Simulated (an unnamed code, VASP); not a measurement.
One calculation of MoP, two programs

File INCAR:

```
PREC = Accurate
ENCUT = 520
EDIFF = 1E-6
ISMEAR = -1
SIGMA = 0.05
LREAL = False
LASPH = True
NELM = 100
ALGO = Fast
ISIF = 2
LWAVE = False
LCHARG = False
GGA = CA
NBANDS = 16
```

The input KPOINTS:

```
regular mesh
0
Gamma
  13 13 13
```

The input POSCAR:

```
MoP
1.0
    0.0000000000      2.4374635965      2.4374635965
    2.4374635965      0.0000000000      2.4374635965
    2.4374635965      2.4374635965      0.0000000000
Mo P
1 1
Direct
    0.0000000000      0.0000000000      0.0000000000
    0.5000000000      0.5000000000      0.5000000000
```

Input for the unnamed code:

```yaml
crystal:
  lattice:
    - [0.0, 2.4374635965, 2.4374635965]
    - [2.4374635965, 0.0, 2.4374635965]
    - [2.4374635965, 2.4374635965, 0.0]
  atoms:
    - { symbol: Mo, position: [0.0, 0.0, 0.0] }
    - { symbol: P, position: [0.5, 0.5, 0.5] }
kpoints:
  mp_grid: { grid: [13, 13, 13] }
  band_path:
    path:
      - [0.0, 0.0, 0.0]
      - [0.5, 0.0, 0.5]
      - [0.625, 0.25, 0.625]
      - [0.375, 0.375, 0.75]
      - [0.0, 0.0, 0.0]
      - [0.5, 0.5, 0.5]
      - [0.5, 0.25, 0.75]
      - [0.5, 0.0, 0.5]
    npoints: 14
scf:
  occupations: { method: fermi_dirac, width: 0.05 }
hamiltonian:
  xc: lda
  pseudopotentials: { kind: all_electron, lapw: { basis_error: 0.001 } }
output:
  forces: true
  stress: true
  eigenvalues: true
  populations: true
  dos: { projected: true, de: 0.2, e_range: [-14, 8] }
```

Measurements of this composition are mostly on another form, of space group No. 187.

Alike in both runs: task single point; functional LDA; k mesh 13 × 13 × 13; occupations fermi-dirac, width 0.05 eV; no spin polarisation.

|  | VASP | unnamed code |
| --- | --- | --- |
| version | VASP 6.6.1 | unnamed code |
| potentials or method | VASP PAW LDA potentials, release 64 (Mo_sv, P) | all-electron LAPW, scalar-relativistic |
| plane-wave cutoff (eV) | 520 | see its input |

The unnamed code gave:

| Item | Value |
| --- | --- |
| pressure (GPa) | 0.1 |

Question: Which values does VASP return?

Answer: Pressure (GPa): 0.5.

The unnamed code ran all-electron here, so the differences hold the error of VASP's frozen core and of both bases.

How long it took:

- unnamed code: 24 s of wall time on 1 thread of an Arm Neoverse V2, started by `dft run input.yaml --threads 1 --pin off --max-ram 2048MiB --backend cpu --events-out ev --progress --plain --runs-dir out`.

Each time is that of a single run on a host shared with other jobs, which can slow it. A time includes anything else that the run computed. The unnamed code was a development build. These times show the scale of the cost.
